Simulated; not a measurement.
# A trial form of Hg3PdBr3Cl2

The calculation used an electronic-structure code, DFT PBE, scalar-relativistic, plane waves, PAW. Cutoff 420 eV, Gaussian smearing, Γ-centred meshes. Cell and atoms relax first on a coarse mesh, the cell is then made exact in the group found at 0.06 to 0.08 Å, and last on a converged mesh; the steps can't lower the symmetry of their start. No spin polarisation.

A trial structure of Hg3PdBr3Cl2 was built thus: random cell by space group and Wyckoff sites (P4/mmm, No. 123). Lengths were set from tabulated atomic sizes, so they are only a guess.

```cif
data_structure
_symmetry_space_group_name_H-M 'P4/mmm'
_symmetry_Int_Tables_number 123
_cell_length_a 5.7566
_cell_length_b 5.7566
_cell_length_c 8.9985
_cell_angle_alpha 90.000
_cell_angle_beta 90.000
_cell_angle_gamma 90.000
_cell_volume 298.19
loop_
_atom_site_label
_atom_site_type_symbol
_atom_site_symmetry_multiplicity
_atom_site_Wyckoff_symbol
_atom_site_fract_x
_atom_site_fract_y
_atom_site_fract_z
_atom_site_occupancy
Hg1 Hg 2 f 0.00000 0.50000 0.00000 1
Hg2 Hg 1 d 0.50000 0.50000 0.50000 1
Pd1 Pd 1 a 0.00000 0.00000 0.00000 1
Br1 Br 2 g 0.00000 0.00000 0.27976 1
Br2 Br 1 b 0.00000 0.00000 0.50000 1
Cl1 Cl 2 h 0.50000 0.50000 0.68108 1
```

Formation energies are uncorrected and refer to the elements' standard structures at the same level (Cl₂ as a molecule). The references include crystalline Br and crystalline Hg.

Question: Where does the relaxation end?

Answer: The symmetry stays P4/mmm (No. 123). The volume per atom grows by 2.5 %, from 33.1 to 34.0 Å³. The shortest distance goes from 1.63 Å (Hg–Cl) to 2.29 Å (Hg–Cl). The ratio c/a of the conventional cell changes by a factor of 1.23. Conventional cell: a = 5.416 Å, c = 10.422 Å. Around Hg on a site of symmetry mmm lie 2 Pd at 2.71 Å; Hg on a site of symmetry 4/mmm is surrounded by 2 Cl at 2.29 Å; around Pd lie 2 Br at 2.48 Å and 4 Hg at 2.71 Å; around Br on a site of symmetry 4mm lie 1 Pd at 2.48 Å and 1 Br at 2.73 Å; Cl has 1 Hg at 2.29 Å; 1 more site not described.

```xyz
9
Lattice="5.4156 0.0000 0.0000 0.0000 5.4156 0.0000 0.0000 0.0000 10.4222" Properties=species:S:1:pos:R:3 pbc="T T T"
Hg    0.0000    2.7078    0.0000
Hg    2.7078    0.0000    0.0000
Hg    2.7078    2.7078    5.2111
Pd    0.0000    0.0000    0.0000
Br    0.0000    0.0000    2.4787
Br    0.0000    0.0000    7.9435
Br    0.0000    0.0000    5.2111
Cl    2.7078    2.7078    7.5026
Cl    2.7078    2.7078    2.9196
```

Question: Give its energy and gap.

Answer: The formation energy is −0.28 eV/atom and the gap on the 6×6×4 mesh of the 9-atom cell is 0 eV (a metal).

The last run used Gaussian smearing of 0.10 eV. Spin–orbit coupling, which can matter for Hg, is left out. An odd number of electrons in the primitive cell allows no gap without spin; a larger cell or a magnetic state could open one. The reference form of Br is held partly by dispersion forces, which this level lacks. A later test with randomly moved atoms ended 17 meV/atom lower on a coarse mesh, in P1 at a loose tolerance, which is no clear verdict on its stability. Another cell of the same search, in Pm, lies 15 meV/atom lower, so this cell isn't the stable form at this level.

Wall time of the runs with 9 atoms in the input, where recorded: PBE single point (2 runs), 41 to 44 s each on one thread; PBE cell relaxation (3 runs), 51 s to 4 min each on 1 to 4 threads. They ran on Arm Neoverse V2. Launch command of the longest: `dft run input.yaml --threads 4 --pin off --max-ram 10240MiB --backend cpu --events-out ev --progress --plain --runs-dir out`. Each time covers all that its run computed. The hosts were shared, so the times are rough. The program was a development build.
